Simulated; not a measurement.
Theory: DFT PBE, scalar-relativistic, plane waves, PAW. Settings: cutoff 420 eV, Γ-centred meshes spaced at most about 0.3 Å⁻¹, and about 0.25 Å⁻¹ or finer for metals (2π included), Gaussian smearing. No spin polarisation.

Each guess is relaxed in cell and atoms at zero pressure, on a coarse mesh first where it starts far from rest and then on a converged one. The steps can't lower the symmetry of the start, but it can rise. Energies are static (0 K, no zero-point motion).

Two unrelaxed guesses for AlB₂Sb₃:

Guess 1.

```yaml
crystal:
  lattice:
    - [-1.92651, 1.92651, 8.17350]
    - [1.92651, -1.92651, 8.17350]
    - [1.92651, 1.92651, -8.17350]
  atoms:
    - { symbol: Al, position: [0.75000, 0.25000, 0.50000] }
    - { symbol: B, position: [0.41667, 0.91667, 0.50000] }
    - { symbol: B, position: [0.08333, 0.58333, 0.50000] }
    - { symbol: Sb, position: [0.83333, 0.83333, 0.00000] }
    - { symbol: Sb, position: [0.50000, 0.50000, 0.00000] }
    - { symbol: Sb, position: [0.16667, 0.16667, 0.00000] }
```

Guess 2.

```yaml
crystal:
  lattice:
    - [3.70641, 0.00000, 0.00000]
    - [0.00000, 3.70641, 0.00000]
    - [0.00000, 0.00000, 8.05330]
  atoms:
    - { symbol: Al, position: [0.00000, 0.00000, 0.00000] }
    - { symbol: B, position: [0.50000, 0.00000, 0.26261] }
    - { symbol: B, position: [0.00000, 0.50000, 0.73739] }
    - { symbol: Sb, position: [0.50000, 0.00000, 0.62505] }
    - { symbol: Sb, position: [0.00000, 0.50000, 0.37495] }
    - { symbol: Sb, position: [0.50000, 0.50000, 0.00000] }
```

Question: Where do they end, and which end is lower?

Answer: Guess 1 ends lower, by 0.61 eV/atom. Guess 1: I-4m2 at 20.2 Å³/atom → I-4m2 at 21.9 Å³/atom; Guess 2: P-4m2 at 18.4 Å³/atom → P-4m2 at 20.4 Å³/atom. Counting Sb atoms around Al and B (those within 1.25 times the shortest such distance or 1.15 times the sum of covalent radii, 1.27 where that leaves under three; a plus sign parts nearer from farther groups), the end of guess 1 has Al 4, B 4 and the end of guess 2 has Al 4, B 1+4. End of guess 1. Conventional cell: a = 3.918 Å, c = 17.146 Å. Al is surrounded by 4 Sb at 2.61 Å; B is surrounded by 4 Sb at 2.34 Å; Sb on a site of symmetry -4m2 is surrounded by 4 B at 2.34 Å; 1 more site not described. End of guess 2. Conventional cell: a = 3.693 Å, c = 8.979 Å. Al is surrounded by 4 Sb at 2.61 Å; B has 1 Sb at 2.36 Å and 4 Sb at 2.62 Å; around Sb on a site of symmetry 2mm lie 1 B at 2.36 Å and 4 B at 2.62 Å; 1 more site not described.

Ends held by symmetry can be saddle points. Neither end is the lowest form computed: that has Al and B ordered on wurtzite sites, space group Cmc2_1 (No. 36) and lies 51 meV/atom below the better end. Even the lowest of the cells shown lies +0.33 eV/atom against the elements. Weakly bound directions are ill-defined at this level, which has no dispersion term (P-4m2), and this can change margins and order among such cells. Spin–orbit coupling, which can matter for Sb, is left out. Some structure types and database cells were kept out of the candidates from the start, so a known form may be missing.
